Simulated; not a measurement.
Method: DFT PBE, scalar-relativistic, plane waves, PAW. All cells share a 420 eV cutoff and Γ-centred k meshes spaced at most about 0.3 Å⁻¹ (about 0.25 or finer for metals, 2π included). No spin polarisation.

Each guess is relaxed in cell and atoms at zero pressure, on a coarse mesh first where it starts far from rest and then on a converged one. The steps can't lower the symmetry of the start, but it can rise. Energies are static (0 K, no zero-point motion).

Two unrelaxed guesses for TaH:

Guess 1.

Space group P6/mmm (No. 191). a = 2.643 Å, b = 2.643 Å, c = 4.141 Å, α = 90.00°, β = 90.00°, γ = 120.00°
```json
{"atom": "Ta", "site": "1b", "symmetry": "6/mmm", "x": "0.0000", "y": "0.0000", "z": "0.5000"}
{"atom": "H", "site": "1a", "symmetry": "6/mmm", "x": "0.0000", "y": "0.0000", "z": "0.0000"}
```

Guess 2.

Space group P4/mbm (No. 127). a = 5.391 Å, b = 5.391 Å, c = 4.132 Å, α = 90.00°, β = 90.00°, γ = 90.00°
| atom | site | symmetry | x | y | z |
| --- | --- | --- | --- | --- | --- |
| Ta | 4h | m.2m | 0.3578 | 0.8578 | 0.5000 |
| H | 4g | m.2m | 0.6975 | 0.1975 | 0.0000 |

Task: Where do they end, and which end is lower?

Result: Guess 2 ends lower, by 230 meV/atom. Guess 1: P6/mmm at 12.5 Å³/atom → P6/mmm at 13.1 Å³/atom; Guess 2: P4/mbm at 15.0 Å³/atom → P4/mbm at 11.3 Å³/atom. Counting H atoms around Ta (those within 1.25 times the shortest such distance or 1.15 times the sum of covalent radii, 1.27 where that leaves under three; a plus sign parts nearer from farther groups), the end of guess 1 has Ta 2 and the end of guess 2 has Ta 2+4. End of guess 1. Conventional cell: a = 2.879 Å, c = 3.655 Å. Around Ta lie 2 H at 1.83 Å and 6 Ta at 2.88 Å; H has 2 Ta at 1.83 Å. End of guess 2. Conventional cell: a = 5.628 Å, c = 2.849 Å. Around Ta lie 2 H at 1.98 Å, 4 H at 2.39 Å and 6 Ta at 2.85 Å; H is surrounded by 1 H at 1.86 Å and 2 Ta at 1.98 Å.

Ends held by symmetry can be saddle points. Neither end is the lowest form computed: that has space group Cccm (No. 66) and lies 0.64 eV/atom below the better end. Even the lowest of the cells shown lies +0.48 eV/atom against the elements. These runs have no spin–orbit coupling, which can matter for Ta. With hydrogen, zero-point motion can shift such differences by 10 meV/atom or more. Some candidate types were left out of the draw beforehand, so a known form may be missing.
